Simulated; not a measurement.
The calculation used DFT PBE, scalar-relativistic, plane waves, PAW. All cells share a 420 eV cutoff and Γ-centred k meshes spaced about 0.3 Å⁻¹ or finer (0.25 for metals, 2π included). No spin polarisation.

This relaxed Mg2Zn3O cell comes from a structure search over trial cells.

```
CELL_PARAMETERS angstrom
3.02004 0.00000 0.00000
-1.51002 2.61543 0.00000
0.00000 0.00000 11.13825
ATOMIC_POSITIONS crystal
Mg 0.66667 0.33333 0.88808
Mg 0.33333 0.66667 0.11192
Zn 0.33333 0.66667 0.68678
Zn 0.00000 0.00000 0.50000
Zn 0.66667 0.33333 0.31322
O 0.00000 0.00000 0.00000
```

Question: Is it a true minimum?

Answer: As far as tested, yes. The phonons on a 3×3×1 q mesh of the computed 6-atom cell show no imaginary mode. (Phonon run: 12×12×4 k mesh, Gaussian smearing of 0.10 eV.) With atoms moved at random, it ended within 5 meV/atom of its own energy, in a cell of lower symmetry. The optical modes at Γ run from 66 to 412 cm⁻¹, and the highest mode on the mesh lies at 451 cm⁻¹. Mg is surrounded by 3 O at 2.14 Å, 3 Zn at 2.84 Å and 9 Mg at 3.02–3.04 Å; around Zn on a site of symmetry 3m lie 3 Zn at 2.71 Å, 3 Mg at 2.84 Å and 6 Zn at 3.02 Å; Zn on a site of symmetry -3m is surrounded by 6 Zn at 2.71 Å and 6 Zn at 3.02 Å; O has 6 Mg at 2.14 Å.

Phonons of metals hang on the k mesh and the smearing.

Wall time of the runs, where recorded: PBE cell relaxation (6 atoms), 42 s on one thread; PBE phonon run, 6.5 min on 3 threads. They ran on Intel Xeon 6975P-C (Granite Rapids). The times give a sense of scale, and aren't a controlled comparison. The hosts were shared, so the times are rough. The program was a development build.
